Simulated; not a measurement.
The calculation used DFT PBE, scalar-relativistic, plane waves, PAW. Settings: cutoff 420 eV, Γ-centred meshes spaced at most about 0.3 Å⁻¹, and about 0.25 Å⁻¹ or finer for metals (2π included), Gaussian smearing. Spin is collinear in cells that carry moments; the others ran without spin or lost their moments.

Temperature and zero-point effects are left out.

Problem. Order these relaxed structures of CoW₃ by energy, lowest first, with the energy over the lowest of them.
A.
(parallel moments up to 1.4 μB)
```
Co W
1.0
     4.32304    0.00000    0.00000
     0.00000    4.32304    0.00000
     0.00000    0.00000    3.20527
Co W
1 3
Direct
  0.00000 0.00000 0.00000
  0.50000 0.50000 0.00000
  0.50000 0.00000 0.50000
  0.00000 0.50000 0.50000
```

B.
(no moments)
```
Co W
1.0
     3.89905    0.00000    0.00000
     0.00000    3.89905    0.00000
     0.00000    0.00000    3.89905
Co W
1 3
Direct
  0.00000 0.00000 0.00000
  0.00000 0.50000 0.50000
  0.50000 0.00000 0.50000
  0.50000 0.50000 0.00000
```

C.
(parallel moments up to 1.3 μB)
```
Co W
1.0
     0.00000    3.10647    3.10647
     3.10647    0.00000    3.10647
     3.10647    3.10647    0.00000
Co W
1 3
Cartesian
  0.0000 0.0000 0.0000
  3.1065 3.1065 3.1065
  1.5532 1.5532 1.5532
  4.6597 4.6597 4.6597
```

Solution. A (0 meV/atom), C (41 meV/atom), B (59 meV/atom). Forms: A P4/mmm; C BiF3 (D0_3) type, Fm-3m; B Cu3Au (L1_2) type, Pm-3m. Counting all near atoms (those within 1.25 times the shortest distance at each site; a plus sign parts nearer from farther groups): A has Co 8+6, W 8+6; C has Co 8+6, W 8+6; B has Co 12, W 12. Origin: A and C, invented; B, invented, matching a Materials Project cell. Shaken at random and relaxed again, A came back. The lowest form computed isn't among them: it has Co and W ordered on fcc sites, space group P4/mmm (No. 123), 14.8 Å³/atom and lies 34 meV/atom below the best shown. Even the lowest of the cells shown lies +0.20 eV/atom against the elements.

The k mesh leaves some 4 meV/atom of noise in the energy of each metallic cell. Spin–orbit coupling, which can matter for W, is left out. The magnetic state reached may not be the lowest. Cells without such a test can be saddle points. Some structure types and database cells were kept out of the candidates from the start, so a known form may be missing.
